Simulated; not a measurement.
# YAs, a known structure type with other elements, at an estimated volume

```yaml
crystal:
  lattice:
    - [0.00000, 2.91770, 2.91770]
    - [2.91770, 0.00000, 2.91770]
    - [2.91770, 2.91770, 0.00000]
  atoms:
    - { symbol: Y, position: [0.00000, 0.00000, 0.00000] }
    - { symbol: As, position: [0.50000, 0.50000, 0.50000] }
```

The numbers come from plane-wave PAW DFT: PBE, no spin polarisation, 420 eV, 10×10×10 Γ-centred k points, fermi-dirac occupations (width 0.1 eV). Nothing was relaxed.

(1) Describe some of the short contacts.

(2) How is the charge shared?

(3) Is there a gap?

(4) Is the cell too large or too small?

(5) Is it stable against the elements?

Origin: a known structure type with other elements, at an estimated volume, so it need not be a known compound.

Results:

(1) Y–As at 2.92 Å: least valence density 0.23 e/Å³ and ELF 0.25 there. These are pseudo-fields; inside the PAW spheres they differ from the all-electron ones.

(2) Bader charges in e: Y +1.72, As -1.72. In the mean Y gives up most and As takes most.

(3) It is a metal, with about 0.17 states/eV a cell as the mean within 0.25 eV of the Fermi level, mostly Y d (49 %) and As p (49 %).

(4) The pressure is -0.4 GPa (compression positive), so with the atoms held at these fractions the cell is close to zero pressure.

(5) -1.57 eV an atom against the elements' usual phases (free molecules for gases, crystals otherwise, with no correction for O₂ or N₂), so it is bound against them; other compounds may still compete. Relaxing would lower it.

The run behind this (2 atoms in its input) took 13 s (wall time) on one thread (processor not recorded). The program was a development build.
